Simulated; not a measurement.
# 41K nuclear quadrupole resonance in K3VS4

Cell: a Materials Project structure (computed, not necessarily an observed phase), its atoms then relaxed with PBE in this cell.

Space group Pnma (No. 62); a = 9.1511, b = 10.5830, c = 9.2085 Å.

```csv
site,Wyckoff,site symmetry,x,y,z
K1,8d,1,0.0531,0.9550,0.2077
K2,4c,.m.,0.1381,0.2500,0.4167
V,4c,.m.,0.7833,0.7500,0.0144
S17,8d,1,0.3317,0.0819,0.0510
S18,4c,.m.,0.1975,0.2500,0.7520
S22,4c,.m.,0.9997,0.2500,0.0798
```

One atom of each set is listed.

Computed with an electronic-structure code: DFT, LDA, plane waves and PAW, scalar-relativistic, 420 eV cutoff, Γ-centred 3×3×3 k-points, Fermi–Dirac smearing 0.02 eV.

41K: I = 3/2, Q = 73.40 mb (year-2017 value). Static lattice, zero field.

Sites with a gradient: K1 (8 atoms; 7 S at 3.18–3.46 Å; also 1 K at 3.75 Å); K2 (4 atoms; 7 S at 3.14–3.73 Å; also 2 K at 3.75 Å, 2 S at 4.20 Å).

Q: The simulated spectrum has lines at 1.12, 1.37 MHz. Sort them into the sets that belong together, and say which site each set most likely comes from.

A: For I = 3/2 there is one line, ν = (|C_Q|/2)(1 + η²/3)^½. K1: 1.12 MHz (|C_Q| = 2.05 MHz, η = 0.74). K2: 1.37 MHz (|C_Q| = 2.59 MHz, η = 0.58).

The sites follow from the calculation. Like point charges on the first shell alone (each adding as 1/d³) would give the same order.

The largest force is 0.4 eV/Å, so the atoms aren't at the calculated equilibrium and relaxing them would move these values.

Timing: the run behind this (32 atoms in its input) took 33 s of wall time on 4 threads of Intel Xeon Platinum 8375C (Ice Lake), with a peak memory of 3.3 GiB. Command: `dft run input.yaml --threads 4 --pin off --max-ram 10240MiB --backend cpu --events-out ev --progress --plain --runs-dir out`. The host was shared, so the time is rough. The program was a development build.
